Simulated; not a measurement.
A crystal relaxed with r2SCAN in a plane-wave code has space group P3m1 (No. 156) and a = 3.906 Å, c = 9.726 Å.

```csv
atom,site,x,y,z
B,1a,0.0000,0.0000,0.9882
B,1c,0.6667,0.3333,0.6807
Xx,1b,0.3333,0.6667,0.3370
Sb,1c,0.6667,0.3333,0.9150
Sb,1b,0.3333,0.6667,0.6064
Sb,1a,0.0000,0.0000,0.2227
```

With r2SCAN the valence top lies at Γ and the conduction bottom at M, 0.01 eV higher; the smallest vertical gap, at Γ, is 0.08 eV. (With 0.02 eV of smearing so small a gap leaves both edges partly filled, and it could close between the points sampled.) The HSE06 gap is indirect, 0.32 eV (Γ to M), below the direct gap of 0.49 eV at Γ. With PBE the bands overlap by 0.12 eV (counted from 1, band 32 peaks at Γ and band 33 bottoms out at M): no gap. Meshes: r2SCAN 12×12×4, HSE06 6×6×2, PBE 12×12×4.

**Question.** Which element is Xx?
A. Ga
B. In
C. Al
D. Tl

**Answer.** A. Xx is Ga: GaB2Sb3, ordered on the zincblende lattice (P3m1) with 6 atoms a cell. B is surrounded by 4 Sb at 2.28–2.36 Å; B is surrounded by 4 Sb at 2.28–2.37 Å; Ga is surrounded by 4 Sb at 2.51–2.62 Å; Sb is surrounded by 4 B at 2.28–2.36 Å; Sb is surrounded by 3 B at 2.37 Å and 1 Ga at 2.62 Å; Sb is surrounded by 1 B at 2.28 Å and 3 Ga at 2.51 Å.

No spin polarisation. The prototype was imposed, so other structures may be more stable.

Spin-orbit coupling is left out, which matters wherever the heavy atoms make up the band edges.

Where bands overlap the cell is a metal at that level, and these k meshes limit energies, forces and stress. Overlaps of a few tenths of an eV in semilocal functionals can be an artefact that a hybrid or GW lifts.

The meshes of the hybrids are coarse, so their gaps aren't converged to the digits shown.

Wall time of the runs with 6 atoms in the input: PBE band structure, 16 s; r2SCAN single point, 27 s; PBE relaxation, 51 s; r2SCAN relaxation, 61 s; HSE06 single point, 2 min. They ran on 4 threads of Arm Neoverse V1. Launch command: `dft run input.yaml --threads 4 --pin off --max-ram 6451MiB --backend cpu --events-out ev --progress --plain --runs-dir out`. This isn't a like-for-like benchmark. The hosts were shared, and the program was a development build.
